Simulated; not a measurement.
## Two states of TlNiS₂

```
CELL_PARAMETERS angstrom
1.70989 2.96161 0.00000
-3.41977 5.92322 0.00000
0.00000 0.00000 6.38921
ATOMIC_POSITIONS crystal
Ni 0.00000 0.00000 0.00000
Ni 0.00000 0.50000 0.00000
Tl 0.00000 0.00000 0.50000
Tl 0.00000 0.50000 0.50000
S 0.33330 0.16670 0.24500
S 0.33330 0.66670 0.24500
S 0.66670 0.33330 0.75500
S 0.66670 0.83330 0.75500
```

The numbers come from plane-wave PAW DFT: r2SCAN, 500 eV, 6×3×3 Γ-centred k points, fermi-dirac occupations (width 0.0124 eV). Nothing was relaxed.

State A: Ni1 up, Ni2 up (collinear spin). State B: Ni1 up, Ni2 down (collinear spin).

**Question.** Which state is lower, and how do they differ?

**Answer.** State A is lower by 10.4 meV an atom at zero smearing.

```json
{"state": "A", "free energy (meV/atom)": "0.0", "largest moment in a small sphere (μB)": "1.20", "net moment (μB/cell)": "2.60", "gap on mesh (eV)": "metal", "pressure (GPa)": "21.2", "largest force (eV/Å)": "3.59"}
{"state": "B", "free energy (meV/atom)": "10.6", "largest moment in a small sphere (μB)": "1.22", "net moment (μB/cell)": "0.00", "gap on mesh (eV)": "metal", "pressure (GPa)": "21.0", "largest force (eV/Å)": "3.49"}
```

Origin: a known structure type with other elements, at an estimated volume, so it need not be a known compound. Caveats: semilocal functionals often miss the gap of such magnets; the k mesh is coarse if the cell is a metal; atoms or cell far from equilibrium.

Of two timed runs behind this (inputs of 8 atoms), the shorter needed 2.3 min of wall time and the longer 2.4 min, on one thread (processor not recorded). The program was a development build.
